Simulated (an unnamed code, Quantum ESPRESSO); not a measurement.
# Thickness dependence of 2H-MoTe2, part 4 of 7

Wanted: polarisability and band edges of 2H-MoTe2, layer by layer.

Quantum ESPRESSO 7.5; plane-wave DFT, PBE, PseudoDojo norm-conserving pseudopotentials; geometry by the unnamed code with PAW datasets.

So far. Step 6 (Electrostatic potential, 1 layer): The slope in the vacuum is 0.100 eV/Å for an applied 0.10 V/Å, as it should be. Step 7 (Band structure, 1 layer: no field): Along this path the valence top lies at K and the conduction bottom at K.

## Step 9: Geometry from the unnamed code, 2 layers

Level of this step: plane-wave DFT, PBE-D3(BJ), unnamed-code PAW (unnamed code).

System of this step: 2H-MoTe2, 2 layers, AA' stacking. The cell holds 6 atoms: 4 Te and 2 Mo. Cell: a = 3.550 Å, b = 3.550 Å, c = 27.848 Å, α = 90.0°, β = 90.0°, γ = 120.0°. It derives from MoTe2. Vacuum lies along c.

Input file input.yaml:

```yaml
crystal:
  lattice:
    - [3.55, 0.0, 0.0]
    - [-1.775, 3.0743901834, 0.0]
    - [0.0, 0.0, 27.8482052613]
  atoms:
    - { symbol: Te, position: [0.3333333333, 0.6666666667, 0.3052261329] }
    - { symbol: Mo, position: [0.0, 0.0, 0.3729881771] }
    - { symbol: Te, position: [0.3333333333, 0.6666666667, 0.4407502213] }
    - { symbol: Te, position: [0.0, 0.0, 0.5592497787] }
    - { symbol: Mo, position: [0.3333333333, 0.6666666667, 0.6270118229] }
    - { symbol: Te, position: [0.0, 0.0, 0.6947738671] }
kpoints:
  mp_grid: { grid: [12, 12, 1] }
hamiltonian:
  xc: pbe
  dispersion: d3bj
scf:
  occupations: { method: fermi_dirac, width: 0.05 }
  convergence: { dr2_threshold: 1.0e-08 }
efield:
  axis: 3
  dipole_correction: true
  ramp_position: 0.97
  ramp_width: 0.04
relax:
  f_tol: 0.01
  cell: { fix: [c, alpha, beta] }
output:
  write_potential: true
  write_density: true
  volumetric_format: npy
```

The run is started by

```sh
$ dft run input.yaml --threads 4 --pin off --max-ram 16384MiB --backend cpu --events-out ev --progress --plain --runs-dir out
```

Numbers of over 12 decimals in the logs are rounded to 6 here.

What it wrote:

```text
[...]
Crystal: 6 atoms, lattice volume = 303.938 Å³
Basis set: ecut = 420 eV, 5871 PW (Γ), exchange–correlation on 48×48×384 points (8 copies of the dense FFT grid, shifted against one another)
Bands: 56, of which v1, the nominal top of the filled ones, is band 46 counted from 1 (45 counted from 0)
Symmetry: 6 space group operations
k-points: 19 of 144 (time reversal used)
[...]
SCF iter   1: F=—  HF=-37835.992791 eV  |F-HF|=—  |Δ(HF+E_count)|=         —  Δρ=3.43e-3  dr2=1.32e-1  ethr=1.77e-3  p=0.000 e·Å  D=1.38e-4 V/Å  ΔV_dip=-0.00 eV  dr2_dipole=5.60e-7  V_vac-E_F(+/−)=4.29/4.30 eV  ⟨swp⟩=11.2  Hψ=4756  notcnv=0
[...]
SCF iter  12: F=-37835.996286 eV  HF=-37835.996286 eV  |F-HF|=4.82e-9  |Δ(HF+E_count)|=   2.31e-9  Δρ=4.30e-7  dr2=1.63e-9  ethr=1.09e-11  p=0.000 e·Å  D=1.54e-6 V/Å  ΔV_dip=-0.00 eV  dr2_dipole=1.22e-10  V_vac-E_F(+/−)=4.30/4.30 eV  ⟨swp⟩=8.9  Hψ=5800  notcnv=0
SCF 1 converged in 12 iterations: F = -37835.996286 eV  dr2 = 1.63e-9
[...]
relax step   1: F+E_penalty+E_count = -37835.99628617 eV  Δ(F+E_penalty+E_count) = +0.000e0 eV  max|allowed force component| = 1.077e0 eV/Å  Δτ_max = 0.0000 Å  P = -3.126 GPa  Ω = 303.938 Å³  fix = [c, alpha, beta]  reactions: c -4.377 GPa  (12 SCF iters, accepted)
Crystal: 6 atoms, lattice volume = 294.454 Å³
Basis set: ecut = 420 eV, 5703 PW (Γ), exchange–correlation on 48×48×384 points (8 copies of the dense FFT grid, shifted against one another)
[...]
SCF iter  11: F=-37835.800576 eV  HF=-37835.800576 eV  |F-HF|=9.39e-10  |Δ(HF+E_count)|=   3.64e-9  Δρ=3.88e-7  dr2=1.67e-9  ethr=1.09e-11  p=-0.000 e·Å  D=-1.33e-6 V/Å  ΔV_dip=0.00 eV  dr2_dipole=4.99e-10  V_vac-E_F(+/−)=4.43/4.43 eV  ⟨swp⟩=8.2  Hψ=6341  notcnv=0
SCF 2 converged in 11 iterations: F = -37835.800576 eV  dr2 = 1.67e-9
[...]
relax step   2: F+E_penalty+E_count = -37835.80057607 eV  Δ(F+E_penalty+E_count) = +1.957e-1 eV  max|allowed force component| = 1.877e0 eV/Å  Δτ_max = 0.1948 Å  P = +3.977 GPa  Ω = 294.454 Å³  energy of the carried Pulay correction = +8.954e-4 eV  fix = [c, alpha, beta]  (11 SCF iters, rejected (line search))
Crystal: 6 atoms, lattice volume = 294.184 Å³
[...]
SCF iter  10: F=-37836.211764 eV  HF=-37836.211764 eV  |F-HF|=6.44e-9  |Δ(HF+E_count)|=   2.31e-7  Δρ=1.50e-6  dr2=8.35e-9  ethr=1.09e-11  p=0.000 e·Å  D=1.17e-6 V/Å  ΔV_dip=-0.00 eV  dr2_dipole=3.69e-10  V_vac-E_F(+/−)=4.29/4.29 eV  ⟨swp⟩=9.2  Hψ=7404  notcnv=0
SCF 3 converged in 10 iterations: F = -37836.211764 eV  dr2 = 8.35e-9
relax step   3: F+E_penalty+E_count = -37836.21176369 eV  Δ(F+E_penalty+E_count) = -2.155e-1 eV  max|allowed force component| = 2.568e-1 eV/Å  Δτ_max = 0.0943 Å  P = -0.533 GPa  Ω = 294.184 Å³  energy of the carried Pulay correction = +9.213e-4 eV  fix = [c, alpha, beta]  reactions: c -1.162 GPa  (10 SCF iters, accepted)
[...]
relax step   4: F+E_penalty+E_count = -37836.22364905 eV  Δ(F+E_penalty+E_count) = -1.189e-2 eV  max|allowed force component| = 6.723e-2 eV/Å  Δτ_max = 0.0953 Å  P = +0.017 GPa  Ω = 296.780 Å³  energy of the carried Pulay correction = +6.731e-4 eV  fix = [c, alpha, beta]  reactions: c +0.213 GPa  (11 SCF iters, accepted)
[...]
relax step   5: F+E_penalty+E_count = -37836.22504607 eV  Δ(F+E_penalty+E_count) = -1.397e-3 eV  max|allowed force component| = 1.483e-3 eV/Å  Δτ_max = 0.0079 Å  P = -0.017 GPa  Ω = 295.607 Å³  energy of the carried Pulay correction = +7.851e-4 eV  fix = [c, alpha, beta]  reactions: c -0.017 GPa  (9 SCF iters, accepted)
[...]
SCF iter   4: F=-37836.224243 eV  HF=-37836.224243 eV  |F-HF|=6.59e-9  |Δ(HF+E_count)|=   1.33e-9  Δρ=1.64e-6  dr2=9.51e-9  ethr=1.09e-11  p=0.000 e·Å  D=1.20e-6 V/Å  ΔV_dip=-0.00 eV  dr2_dipole=5.86e-12  V_vac-E_F(+/−)=4.26/4.26 eV  ⟨swp⟩=11.5  Hψ=6869  notcnv=0
SCF 6 converged in 4 iterations: F = -37836.224243 eV  dr2 = 9.51e-9
relax step   6: F+E_penalty+E_count = -37836.22424318 eV  Δ(F+E_penalty+E_count) = +8.029e-4 eV  max|allowed force component| = 1.431e-3 eV/Å  Δτ_max = 0.0000 Å  P = -0.016 GPa  Ω = 295.607 Å³  fix = [c, alpha, beta]  reactions: c -0.015 GPa  stress off target by 1.69e-2 GPa on what of the cell is left free  SCF on the basis re-selected at this cell (its energy is not comparable with the rows above)  (4 SCF iters)
basis re-selected at this cell: Δ(F+E_penalty+E_count) = +8.029e-4 eV, ΔP = +0.001 GPa vs the last step (what re-selecting the basis moved, of the pressure what is left beyond the Pulay correction that the steps carried, after the strain that the cell walked since its last selection, with what the two solves' SCF thresholds leave and, on support functions, any second-order correction that the steps lacked; it is no m [...]
SCF converged after 4 iterations
Free energy (F): -37836.224243 eV
[...]
Internal energy: -37836.224226 eV  (E = F + TS)
E sigma→0 (E₀):  -37836.224234 eV
Entropy (-TS):   -0.000018 eV (-0.003 meV/atom)
Fermi energy:    4.435602 eV
Dipole field:    D = -0.000001 V/Å  (p = -0.000002 e·Å, saw-weighted, corrected)
Work function:   Φ+ = 4.2612 eV   Φ− = 4.2611 eV
[...]
--- Forces (eV/Å), atoms counted from 1 ---
  atom   1  Te     0.00000000    -0.00000000     0.00141397
  atom   2  Mo    -0.00000000     0.00000000     0.00011624
  atom   3  Te     0.00000000    -0.00000000    -0.00134331
  atom   4  Te    -0.00000000     0.00000000     0.00135320
  atom   5  Mo     0.00000000    -0.00000000    -0.00010864
  atom   6  Te     0.00000000     0.00000000    -0.00143130
  max |Σ_I F_I| component: 1.57e-7 eV/Å
--- Stress (GPa, compression-positive) ---
       -0.016869       0.000000      -0.000000
        0.000000      -0.016869       0.000000
       -0.000000       0.000000      -0.015350
  P = ⅓ Tr σ = -0.0164 GPa (-0.164 kbar)
--- Band table (eV; the first three rows and the last of 19) ---
  k-point 0: bands = [... 42 lower, 3.0586, 3.0586, 3.1491, 4.0289, 6.9703, 6.9703, 7.0896, 7.0896, ... 6 higher]
  k-point 1: bands = [... 42 lower, 3.0068, 3.1456, 3.2033, 3.9867, 6.5891, 6.6760, 6.7591, 6.8408, ... 6 higher]
  k-point 2: bands = [... 42 lower, 2.8427, 3.1149, 3.1734, 3.6480, 5.8581, 5.9759, 6.1223, 6.2860, ... 6 higher]
  k-point 18: bands = [... 42 lower, 2.0829, 2.0829, 3.7648, 3.9246, 5.0644, 5.0644, 5.3479, 5.9392, ... 6 higher]
--- Relaxed structure (5 steps of the walk, 4 accepted, 1 SCFs on fresh bases) ---
[...]
cell:  # Å, volume = 295.6067 Å³
    - [3.501009, -3.6260880488104064e-18, 0]
    - [-1.750504, 3.031962, 0]
    - [0, 0, 27.8482052613]
  atoms:
    - { symbol: Te, position: [0.333333, 0.666667, 0.311752] }
    - { symbol: Mo, position: [0, -2.7755575615628914e-17, 0.376968] }
    - { symbol: Te, position: [0.333333, 0.666667, 0.442254] }
    - { symbol: Te, position: [0, -2.7755575615628914e-17, 0.557746] }
    - { symbol: Mo, position: [0.333333, 0.666667, 0.623032] }
    - { symbol: Te, position: [0, -2.7755575615628914e-17, 0.688248] }
```

It took 55 s on 4 threads of Arm Neoverse V1, shared host; peak memory 0.79 GiB.

The steps of the relaxation:

```csv
step,energy less that of the first step (eV),largest force component (eV/Å),pressure (GPa),volume (Å³)
1,0.0000,1.0772,-3.13,303.94
2,0.1957,1.8774,3.98,294.45
3,-0.2155,0.2568,-0.53,294.18
4,-0.2274,0.0672,0.02,296.78
5,-0.2288,0.0015,-0.02,295.61
6*,-0.2280,0.0014,-0.02,295.61
```

Relaxation steps marked * repeat the geometry before them on a plane-wave basis chosen anew for their cell, so energy and pressure can jump there. Relaxation step 2 was tried and not accepted.

```csv
cell as run,before,after,change
a (Å),3.550,3.501,-1.4 %
b (Å),3.550,3.501,-1.4 %
```

The atoms that moved most (Å, along periodic axes as changes of fractional coordinates times the final cell, across vacuum about the mean position):

```csv
atom,dx,dy,dz,length
Te1,0.000,0.000,0.182,0.182
Te6,0.000,0.000,-0.182,0.182
Mo5,0.000,0.000,-0.111,0.111
Mo2,0.000,0.000,0.111,0.111
Te4,0.000,0.000,-0.042,0.042
Te3,0.000,0.000,0.042,0.042
```

The relaxed structure:

```xyz
6
Lattice="3.5010 0.0000 0.0000 -1.7505 3.0320 0.0000 0.0000 0.0000 27.8482" Properties=species:S:1:pos:R:3
Te    0.0000    2.0213    8.6817
Mo    0.0000    0.0000   10.4979
Te    0.0000    2.0213   12.3160
Te    0.0000    0.0000   15.5322
Mo    0.0000    2.0213   17.3503
Te    0.0000    0.0000   19.1665
```

Numbers from this step:

```
free energy                                                      : -37836.2242 eV
Fermi energy                                                     : 4.436 eV
gap by band count                                                : 0.8805 eV
dipole along the normal                                          : -2.41e-6 e·Å
vacuum level at the upper face over a Fermi level inside the gap : 4.261 eV
vacuum level at the lower face over a Fermi level inside the gap : 4.261 eV
```

## Step 10: Self-consistent run, 2 layers: no field

Level of this step: plane-wave DFT, PBE, PseudoDojo norm-conserving pseudopotentials (Quantum ESPRESSO 7.5).

Input file n2.f0.in:

```
&control
  prefix = 'n2.f0'
  outdir = './out'
  pseudo_dir = './pseudo'
  calculation = 'scf'
  tprnfor = .true.
  tefield = .true.
  dipfield = .true.
/
&system
  ibrav = 0
  nat = 6
  ntyp = 2
  ecutwfc = 72
  ecutrho = 288
  occupations = 'smearing'
  smearing = 'fd'
  degauss = 0.004
  edir = 3
  emaxpos = 0.97
  eopreg = 0.04
  eamp = 0.0
  nbnd = 50
/
&electrons
  conv_thr = 1e-09
  mixing_beta = 0.4
  electron_maxstep = 120
  mixing_mode = 'plain'
/
ATOMIC_SPECIES
  Te  127.6000  Te.dojo-sr-pbe-0.4.1-standard.upf
  Mo  95.9500  Mo.dojo-sr-pbe-0.4.1-standard.upf
CELL_PARAMETERS angstrom
  3.50100865362363 -0.00000000000000 0.00000000000000
  -1.75050432681181 3.03196243290722 -0.00000000000000
  0.00000000000000 -0.00000000000000 27.84820526130000
ATOMIC_POSITIONS crystal
  Te  0.333333333333 0.666666666667 0.311752200118
  Mo  -0.000000000000 -0.000000000000 0.376968004586
  Te  0.333333333333 0.666666666667 0.442253693681
  Te  -0.000000000000 -0.000000000000 0.557746280031
  Mo  0.333333333333 0.666666666667 0.623031989730
  Te  -0.000000000000 -0.000000000000 0.688247831853
K_POINTS automatic
  12 12 1 0 0 0
```

The run is started by

```sh
$ OMP_NUM_THREADS=1 mpirun -n 4 pw.x -nk 4 -in n2.f0.in > n2.f0.out
```

What it wrote:

```text
[banner, memory and clock lines left out]
Program PWSCF v.7.5 starts
[...]
number of electrons       =        92.00
     number of Kohn-Sham states=           50
     kinetic-energy cutoff     =      72.0000  Ry
     charge density cutoff     =     288.0000  Ry
[...]
number of k points=    74  Fermi-Dirac smearing, width (Ry)=  0.0040
[...]
Dense  grid:   164475 G-vectors     FFT dimensions: (  36,  36, 288)
[...]
negative rho (up, down):  9.356E-05 0.000E+00
[...]
Starting wfcs are   56 randomized atomic wfcs
[...]
negative rho (up, down):  4.857E-05 0.000E+00
[...]
estimated scf accuracy    <       0.31556138 Ry
[...]
negative rho (up, down):  3.638E-05 0.000E+00
[...]
estimated scf accuracy    <       0.28224101 Ry
[...]
negative rho (up, down):  1.814E-05 0.000E+00
[...]
estimated scf accuracy    <       0.07020824 Ry
[...]
negative rho (up, down):  8.110E-06 0.000E+00
[...]
estimated scf accuracy    <       0.00842860 Ry
[...]
negative rho (up, down):  2.263E-06 0.000E+00
[...]
estimated scf accuracy    <       0.02584588 Ry
[...]
negative rho (up, down):  9.519E-07 0.000E+00
[...]
estimated scf accuracy    <       0.00395700 Ry
[...]
negative rho (up, down):  5.905E-07 0.000E+00
[...]
estimated scf accuracy    <       0.00076407 Ry
[...]
negative rho (up, down):  6.974E-08 0.000E+00
[...]
estimated scf accuracy    <       0.00107025 Ry
[...]
estimated scf accuracy    <       0.00025740 Ry
[...]
estimated scf accuracy    <       0.00002209 Ry
[...]
estimated scf accuracy    <       0.00000696 Ry
[...]
estimated scf accuracy    <       0.00000545 Ry
[...]
estimated scf accuracy    <       0.00000019 Ry
[...]
estimated scf accuracy    <       0.00000041 Ry
[...]
estimated scf accuracy    <       0.00000006 Ry
[...]
estimated scf accuracy    <          4.5E-09 Ry
[...]
Total length         50.5205 bohr
[...]
estimated scf accuracy    <          2.5E-09 Ry
[...]
Computed dipole along edir(3) :
        Dipole                0.0000 Ry au,          0.0001 Debye
        Dipole field          0.0000 Ry au,
        Potential amp.       -0.0000 Ry
        Total length         50.5205 bohr
[...]
the Fermi energy is     4.5851 ev
!    total energy              =   -1120.08428085 Ry
     estimated scf accuracy    <          4.9E-11 Ry
     smearing contrib. (-TS)   =      -0.00000312 Ry
     internal energy E=F+TS    =   -1120.08427772 Ry
[...]
one-electron contribution =   -7366.39035810 Ry
     hartree contribution      =    3694.78757965 Ry
     xc contribution           =    -238.57952209 Ry
     ewald contribution        =    2790.09802282 Ry
     electric field correction =       0.00000000 Ry
     convergence has been achieved in  18 iterations
[...]
Total force =     0.012995     Total SCF correction =     0.000054
[...]
```

Read from the output:

| Quantity | Value |
| --- | --- |
| free energy | -15239.5230 eV |
| Fermi energy | 4.585 eV |
| dipole along the normal | 2.08e-5 e·Å |
| valence top, on the run's zero | 4.188 eV |
| conduction bottom, on the run's zero | 5.055 eV |
| gap by band count | 0.8669 eV |

## Step 11: Potential by pp.x, 2 layers

Input file n2.f0.pot.in:

```
&inputpp
  prefix = 'n2.f0'
  outdir = './out'
  filplot = 'n2.f0.pot.dat'
  plot_num = 11
/
```

The run is started by

```sh
$ OMP_NUM_THREADS=1 mpirun -n 4 pp.x -in n2.f0.pot.in > n2.f0.pot.out
```

This step gave:

| Item | Value |
| --- | --- |
| slope of the potential above | 9.24e-5 eV/Å |
| upper vacuum line continued to the top atoms, over the valence top | 4.675 eV |
| slope of the potential below | -6.65e-5 eV/Å |
| lower vacuum line continued to the bottom atoms, over the valence top | 4.675 eV |
| vacuum level at the upper face over the valence top of the mesh | 4.675 eV |
| vacuum level at the lower face over the valence top of the mesh | 4.675 eV |

## Step 12: Ground state, 2 layers: field 0.1 V/Å

n2.f1.in, as its differences from the input of step 10:

```diff
@@ -1,3 +1,3 @@
 &control
-  prefix = 'n2.f0'
+  prefix = 'n2.f1'
   outdir = './out'
@@ -21,3 +21,3 @@
   eopreg = 0.04
-  eamp = 0.0
+  eamp = 0.00194469
   nbnd = 50
@@ -29,2 +29,3 @@
   mixing_mode = 'plain'
+  startingpot = 'file'
 /
```

The run is started by

```sh
$ cp -r out/n2.f0.save out/n2.f1.save
$ OMP_NUM_THREADS=1 mpirun -n 4 pw.x -nk 4 -in n2.f1.in > n2.f1.out
```

What it wrote:

```text
[banner, memory and clock lines left out]
Program PWSCF v.7.5 starts
[...]
number of electrons       =        92.00
     number of Kohn-Sham states=           50
     kinetic-energy cutoff     =      72.0000  Ry
     charge density cutoff     =     288.0000  Ry
[...]
number of k points=    74  Fermi-Dirac smearing, width (Ry)=  0.0040
[...]
Dense  grid:   164475 G-vectors     FFT dimensions: (  36,  36, 288)
     The initial density is read from file :
[...]
Starting wfcs are   56 randomized atomic wfcs
[...]
estimated scf accuracy    <       0.05264515 Ry
[...]
estimated scf accuracy    <      62.75261171 Ry
[...]
estimated scf accuracy    <       0.07588211 Ry
[...]
estimated scf accuracy    <       0.01562859 Ry
[...]
estimated scf accuracy    <       0.01533641 Ry
[...]
estimated scf accuracy    <       0.01411287 Ry
[...]
estimated scf accuracy    <       0.01125156 Ry
[...]
estimated scf accuracy    <       0.00997054 Ry
[...]
estimated scf accuracy    <       0.00806301 Ry
[...]
estimated scf accuracy    <       0.00653952 Ry
[...]
estimated scf accuracy    <       0.00513080 Ry
[...]
estimated scf accuracy    <       0.00003703 Ry
[...]
estimated scf accuracy    <       0.00001071 Ry
[...]
estimated scf accuracy    <       0.00000212 Ry
[...]
estimated scf accuracy    <       0.00000157 Ry
[...]
estimated scf accuracy    <       0.00000147 Ry
[...]
estimated scf accuracy    <       0.00000011 Ry
[...]
estimated scf accuracy    <       0.00000044 Ry
[...]
estimated scf accuracy    <       0.00000002 Ry
[...]
estimated scf accuracy    <          1.2E-09 Ry
[...]
Computed dipole along edir(3) :
        Dipole                0.1404 Ry au,          0.3568 Debye
        Dipole field          0.0009 Ry au,
        E field amplitude [Ha a.u.]:  1.9447E-03
        Potential amp.        0.1071 Ry
        Total length         50.5205 bohr
[...]
the Fermi energy is     4.5994 ev
!    total energy              =   -1120.08455347 Ry
     estimated scf accuracy    <          9.4E-10 Ry
     smearing contrib. (-TS)   =      -0.00000319 Ry
     internal energy E=F+TS    =   -1120.08455028 Ry
[...]
one-electron contribution =   -7366.38746817 Ry
     hartree contribution      =    3694.78480658 Ry
     xc contribution           =    -238.57948966 Ry
     ewald contribution        =    2790.09802282 Ry
     electric field correction =      -0.00042186 Ry
     convergence has been achieved in  21 iterations
[...]
Total force =     0.013062     Total SCF correction =     0.000268
[...]
```

Numbers from this step:

| Quantity | Value |
| --- | --- |
| free energy | -15239.5267 eV |
| Fermi energy | 4.599 eV |
| dipole along the normal | 0.07428 e·Å |
| valence top, on the run's zero | 4.203 eV |
| conduction bottom, on the run's zero | 5.068 eV |
| gap by band count | 0.8650 eV |

## Step 13: Potential by pp.x, 2 layers

Input file n2.f1.pot.in:

```
&inputpp
  prefix = 'n2.f1'
  outdir = './out'
  filplot = 'n2.f1.pot.dat'
  plot_num = 11
/
```

The run is started by

```sh
$ OMP_NUM_THREADS=1 mpirun -n 4 pp.x -in n2.f1.pot.in > n2.f1.pot.out
```

This step gave:

* slope of the potential above: 0.1001 eV/Å
* upper vacuum line continued to the top atoms, over the valence top: 4.566 eV
* slope of the potential below: 0.09992 eV/Å
* lower vacuum line continued to the bottom atoms, over the valence top: 4.784 eV

The slope in the vacuum is 0.100 eV/Å for an applied 0.10 V/Å, as it should be.

[end of part 4 of 7]

[Logs are printed without paths, hosts, clocks, repeated set-up lines and the standing remarks that a program may print on its own settings, such as how far it seeks lower states.]

[Hosts, paths, dates, database ids (printed as entryN), source tags and the programs' standing remarks are cut or masked in the printed files.]

[Maps of the electrostatic potential energy from the unnamed code leave out the sawtooth potential of an applied field or a dipole correction, so their vacuum need not be flat; planar profiles and work functions include it.]
